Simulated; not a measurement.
Put K2CrCuC6N6 in Fm-3m (No. 225): K on 8c; Cr on 4a; Cu on 4b; C on 24e; N on 24e. A trial structure of K2CrCuC6N6 was built thus: cyanide-bridged rock-salt net of two metals, 2 guest cations a cell.

Theory: DFT PBE, scalar-relativistic, plane waves, PAW. Cutoff 420 eV, Γ-centred mesh, Gaussian smearing, collinear spin.

Energies over the elements count from the elements' standard structures at the same level (N₂ as a molecule), with no fitted energy shifts.

Problem. Which cell and coordinates does it relax to?

Solution.

Space group Fm-3m (No. 225). a = 10.716 Å, b = 10.716 Å, c = 10.716 Å, α = 90.00°, β = 90.00°, γ = 90.00°
| atom | site | symmetry | x | y | z |
| --- | --- | --- | --- | --- | --- |
| K | 8c | -43m | 0.2500 | 0.7500 | 0.7500 |
| Cr | 4a | m-3m | 0.0000 | 0.0000 | 0.0000 |
| Cu | 4b | m-3m | 0.5000 | 0.0000 | 0.0000 |
| C | 24e | 4m.m | 0.1883 | 0.0000 | 0.0000 |
| N | 24e | 4m.m | 0.2979 | 0.0000 | 0.0000 |

Around K lie 12 N at 3.82 Å and 12 C at 3.85 Å; Cr is surrounded by 6 C at 2.02 Å; Cu is surrounded by 6 N at 2.17 Å; C has 1 N at 1.17 Å, 1 Cr at 2.02 Å, 4 C at 2.85 Å, 1 Cu at 3.34 Å, 4 N at 3.78 Å, 4 K at 3.85 Å and 4 N at 3.98 Å; around N lie 1 C at 1.17 Å, 1 Cu at 2.17 Å, 4 N at 3.06 Å, 1 Cr at 3.19 Å, 4 C at 3.78 Å, 4 K at 3.82 Å and 4 C at 3.98 Å. Another local minimum with the same sites may exist.

Problem. And its energy and gap?

Solution. The energy over the elements is +0.12 eV/atom. The gap on the 6×6×6 mesh of the 16-atom cell is 0.05 eV, the net moment per atom is 0.19 μB and the moment by site is Cr 1.8; Cu 0.3 μB. The separate elements lie lower, so it is unstable against them.

The last run used collinear spin and Gaussian smearing of 0.10 eV. The reference form of C is held partly by dispersion forces, which this level lacks. Another magnetic order may lie lower. A gap this small is below the smearing, so the run can't tell it from none. Symmetry constrained the relaxation, so the result can be a saddle point. Site moments count only spheres around the atoms; the net moment includes the space between them.

Wall times with 16 atoms in the input, where recorded: PBE single point, 1.8 min; PBE cell relaxation (2 runs), 7.7 to 8.5 min each. They ran on one thread of Intel Xeon at 2.5 GHz (Skylake/Cascade Lake). Launch command: `dft run input.yaml --threads 1 --pin off --max-ram 2560MiB --backend cpu --events-out ev --progress --plain --runs-dir out`. This isn't a like-for-like benchmark. The hosts were shared, and the program was a development build.
